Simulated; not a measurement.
This Mg4CdS3 structure is the end of a relaxation. The cell was found from a structure generator's guess, not taken from experiment.

Method: DFT PBE, scalar-relativistic, plane waves, PAW. Cutoff 420 eV, Γ-centred mesh, Gaussian smearing, no spin polarisation.

```cif
data_structure
_symmetry_space_group_name_H-M 'P 1'
_symmetry_Int_Tables_number 1
_cell_length_a 6.7674
_cell_length_b 6.7674
_cell_length_c 3.6845
_cell_angle_alpha 90.000
_cell_angle_beta 90.000
_cell_angle_gamma 109.588
_cell_volume 158.98
loop_
_atom_site_label
_atom_site_type_symbol
_atom_site_fract_x
_atom_site_fract_y
_atom_site_fract_z
_atom_site_occupancy
Mg1 Mg 0.26210 0.73790 0.00000 1
Mg2 Mg 0.27021 0.27021 0.50000 1
Mg3 Mg 0.72979 0.72979 0.50000 1
Mg4 Mg 0.73790 0.26210 0.00000 1
Cd1 Cd 0.00000 0.00000 0.00000 1
S1 S 0.50000 0.50000 0.00000 1
S2 S 0.50000 0.00000 0.50000 1
S3 S 0.00000 0.50000 0.50000 1
```

Energies over the elements count from the elements' standard structures at the same level, with no fitted energy shifts.

Question: What space group does it have?

Answer: Cmmm (No. 65). Conventional cell: a = 7.803 Å, b = 11.059 Å, c = 3.684 Å. Mg on a site of symmetry m2m is surrounded by 5 S at 2.63–2.69 Å and 1 Cd at 2.90 Å; Mg on a site of symmetry 2mm is surrounded by 2 S at 2.57 Å, 2 S at 2.77 Å and 2 Cd at 2.80 Å; around Cd lie 6 Mg at 2.80–2.90 Å; S on a site of symmetry mmm has 6 Mg at 2.57–2.63 Å; 1 more site not described.

Question: How far does it lie from the elements in energy?

Answer: −0.85 eV/atom.

Question: Is it a metal?

Answer: Yes, bands cross the Fermi level on the 6×6×8 mesh.

Question: From what recipe could a structure generator have reached it?

Answer: One such recipe: species swapped into a database cell of Ca3CdO4 (Cmmm, No. 65). Other recipes can lead to the same cell.

The last run used a 6×6×8 mesh (in the run's order of axes) for its 8-atom cell and Gaussian smearing of 0.10 eV. The reference form of S is held partly by dispersion forces, which this level lacks. A structure relaxed within its symmetry needn't be a true minimum. Another cell of the same search, in P-3m1, lies 165 meV/atom lower, so this cell isn't the stable form at this level.

Timing: 3 of the runs behind this (PBE cell relaxation; inputs of 8 atoms) took 29 s to 3 min of wall time each, on one thread of Arm Neoverse V2. Launch command: `dft run input.yaml --threads 1 --pin off --max-ram 2560MiB --backend cpu --events-out ev --progress --plain --runs-dir out`. The hosts were shared with other jobs. The program was a development build.
